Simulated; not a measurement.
ThTe3 in the ReO3-type structure

Level of theory: DFT, PBEsol, scalar-relativistic, no spin polarisation; plane waves to 420 eV with PAW datasets, Γ-centred 6×6×6 mesh, 0.05 eV Gaussian smearing. The datasets are the program's generated set soft_2.

```cif
data_structure
_symmetry_space_group_name_H-M 'Pm-3m'
_symmetry_Int_Tables_number 221
_cell_length_a 6.0438
_cell_length_b 6.0438
_cell_length_c 6.0438
_cell_angle_alpha 90.000
_cell_angle_beta 90.000
_cell_angle_gamma 90.000
_cell_volume 220.76
loop_
_atom_site_label
_atom_site_type_symbol
_atom_site_symmetry_multiplicity
_atom_site_Wyckoff_symbol
_atom_site_fract_x
_atom_site_fract_y
_atom_site_fract_z
_atom_site_occupancy
Th1 Th 1 a 0.00000 0.00000 0.00000 1
Te1 Te 3 d 0.50000 0.00000 0.00000 1
```

The start was a prototype's sites filled with these elements, not a measured cell. The ideal cubic cell shuts out tilts of the octahedra, which such structures often take.

The cell above was scaled in volume, its shape and atoms being fixed by the lattice's symmetry. Energies are counted from the cell above.

```json
{"V (Å³/atom)": "52.983", "ΔE (meV/atom)": "9.00", "P from the stress (GPa)": "1.37"}
{"V (Å³/atom)": "54.087", "ΔE (meV/atom)": "2.16", "P from the stress (GPa)": "0.66"}
{"V (Å³/atom)": "55.191", "ΔE (meV/atom)": "0.00", "P from the stress (GPa)": "0.00"}
{"V (Å³/atom)": "56.295", "ΔE (meV/atom)": "2.13", "P from the stress (GPa)": "-0.61"}
{"V (Å³/atom)": "57.399", "ΔE (meV/atom)": "8.25", "P from the stress (GPa)": "-1.17"}
```

Task: Do the energies and the pressures agree? Compare −ΔE/ΔV between neighbouring points (1 meV/Å³ = 0.1602 GPa) with the mean of their pressures.

Result: 
```csv
interval (Å³/atom),−ΔE/ΔV (GPa),mean P (GPa)
52.98 to 54.09,1.0,1.0
54.09 to 55.19,0.3,0.3
55.19 to 56.29,-0.3,-0.3
56.29 to 57.40,-0.9,-0.9
```
They differ by 0.02 GPa at most.

Task: What do the two routes give for V0, B0 and B0′?

Result: A third-order Birch–Murnaghan fit of the energies: V0 = 55.18 Å³/atom, B0 = 31 GPa, B0′ = 3.1. A polynomial of P in ln V, with B = −dP/d ln V at P = 0: V0 = 55.19 Å³/atom, B0 = 32 GPa, B0′ = 3.1.

B0·V0 = 31.3 GPa × 55.18 Å³ = 10.77 eV/atom sets the scale: near the minimum ΔE ≈ ½ B0 V0 x², with x = V/V0 − 1, and a pressure of 0.3 GPa squeezes the volume by about 1 %. At the ends of the curve: x = −4.0 % predicts 8.5 meV/atom and the run gives 9.0; x = +4.0 % predicts 8.7 meV/atom and the run gives 8.2. Compression costs more and expansion less than the parabola says, since the crystal stiffens as it shrinks; B0′ measures that.

Spin–orbit coupling, which matters for such heavy elements, is left out. The program warned that the potential is rough where the density is thin (voids or gaps), so long spacings are poorly fixed. The run is a metal.

Cost: 5 of the runs behind this (PBEsol single point; inputs of 4 atoms) took 3.4 to 18 s of wall time each (median 4 s), on 4 threads of Arm Neoverse V1. Launch command: `dft run input.yaml --threads 4 --pin off --max-ram 4096MiB --backend cpu --events-out ev --progress --plain --runs-dir out`. The hosts were shared, so the times are rough. The program was a development build.
